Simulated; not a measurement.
Method: DFT PBE, scalar-relativistic, plane waves, PAW, and for the lanthanide a 4f-in-core norm-conserving potential. Settings: cutoffs of 660 to 690 eV as the potentials ask, Γ-centred meshes spaced at most about 0.3 Å⁻¹, and about 0.25 Å⁻¹ or finer for metals (2π included), Gaussian smearing. No spin polarisation in the final relaxations.

Formation energies are uncorrected and refer to the elements' standard structures at the same level.

A relaxed structure of NdAs has 27.38 Å³/atom, −1.53 eV/atom against the elements, no gap on its mesh:

Space group Fm-3m (No. 225). a = 6.028 Å, b = 6.028 Å, c = 6.028 Å, α = 90.00°, β = 90.00°, γ = 90.00°
| atom | site | symmetry | x | y | z |
| --- | --- | --- | --- | --- | --- |
| Nd | 4b | m-3m | 0.5000 | 0.0000 | 0.0000 |
| As | 4a | m-3m | 0.0000 | 0.0000 | 0.0000 |

Question: Ho takes the place of Nd on the same sites, and the cell is relaxed. What changes?

Answer: HoAs has a = 5.787 Å: 24.23 Å³/atom, −1.55 eV/atom against the elements, no gap on its mesh. The volume per atom changes by -11.5 % and the formation energy by -0.02 eV/atom (from unrounded values). Covalent radii: Nd 2.01 Å, Ho 1.92 Å; electronegativities 1.14 and 1.23. The cell follows the size of the atom. Ho is surrounded by 6 As at 2.89 Å; around As lie 6 Ho at 2.89 Å.

```cif
data_structure
_symmetry_space_group_name_H-M 'Fm-3m'
_symmetry_Int_Tables_number 225
_cell_length_a 5.7872
_cell_length_b 5.7872
_cell_length_c 5.7872
_cell_angle_alpha 90.000
_cell_angle_beta 90.000
_cell_angle_gamma 90.000
_cell_volume 193.82
loop_
_atom_site_label
_atom_site_type_symbol
_atom_site_symmetry_multiplicity
_atom_site_Wyckoff_symbol
_atom_site_fract_x
_atom_site_fract_y
_atom_site_fract_z
_atom_site_occupancy
Ho1 Ho 4 b 0.50000 0.00000 0.00000 1
As1 As 4 a 0.00000 0.00000 0.00000 1
```

The two cells were relaxed from separate starts that ended on the same group and sites; neither need be the stable form of its compound. The reference form of As is held partly by dispersion forces, which this level lacks. Cells relaxed within their symmetry can be saddle points. Some candidate types were left out of the draw beforehand, so a known form may be missing.

The lanthanide is trivalent by construction, without f bands, f moments or other valences. The reference runs of the other elements, and any phases without the lanthanide, used 420 eV, which shifts energies against them by under 10 meV/atom. The lanthanide's reference is the lowest of its hcp, dhcp and fcc cells.

Time and hardware: of two of the runs behind this (PBE cell relaxation; inputs of 2 atoms), the shorter needed 56 s of wall time and the longer 61 s, on one thread of Arm Neoverse V1. Launch command: `dft run input.yaml --threads 1 --pin off --max-ram 2560MiB --backend cpu --events-out ev --progress --plain --runs-dir out`. The hosts were shared, and the program was a development build.
